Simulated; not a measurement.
**SnS: a single-point run**

Aim: a sound single-point run of SnS. The structure is shown as the input types it. The cell is built on a prototype (zincblende) and needn't be the phase found in nature.

Program: an electronic-structure code. Level of theory: density functional or hybrid calculation with the settings of its input, plane waves (as first typed). These are calculated values, not measurements.

2 further runs of the same task are left out: 1 for a known fault of the program, 1 that didn't finish.

## 1. The starting structure

Symmetry: F-43m, No. 216, cubic system. Conventional cell: a = 6.480 Å, b = 6.480 Å, c = 6.480 Å, α = 90.00°, β = 90.00°, γ = 90.00°. Around Sn (site symmetry -43m) lie 4 S at 2.81 Å. S (site symmetry -43m) is surrounded by 4 Sn at 2.81 Å.

As a file:

```xyz
2
Lattice="0.0000 3.2401 3.2401 3.2401 0.0000 3.2401 3.2401 3.2401 0.0000" Properties=species:S:1:pos:R:3 pbc="T T T"
Sn    0.0000    0.0000    0.0000
S     1.6201    1.6201    1.6201
```

## 2. The calculation

File input.yaml:

```yaml
crystal:
  lattice:
    - [0.0, 3.240125572, 3.240125572]
    - [3.240125572, 0.0, 3.240125572]
    - [3.240125572, 3.240125572, 0.0]
  atoms:
    - { symbol: Sn, position: [0.0, 0.0, 0.0] }
    - { symbol: S, position: [0.25, 0.25, 0.25] }
kpoints:
  mp_grid: { grid: [6, 6, 6] }
hamiltonian:
  xc: pbe
scf:
  occupations: { method: fixed }
  n_extra_bands: 4
  max_iter: 56
output:
  forces: true
  stress: true
  eigenvalues: true
basis:
  ecutwfc: 80
```

Started as:

```console
$ dft run input.yaml --threads 4 --pin off --max-ram 3686MiB --backend cpu --events-out ev --progress --plain --runs-dir out
```

What happens when this is run?

This run ends as converged, with warnings (cutoff below recommended, metallic iterate). It gives a pressure of -27 GPa, which is large.

Look at the input: basis.ecutwfc is 80. The cutoff lies far under what these potentials need. The potentials' recommended cutoff is 420 eV.

Run again and compare: delete basis.ecutwfc (the default then holds).

Of two timed runs behind this (inputs of 2 atoms), the shorter needed 1 s of wall time and the longer 1.6 s, on 4 threads (processor not recorded). For example: PBE single point, 1.6 s. The program was a development build.
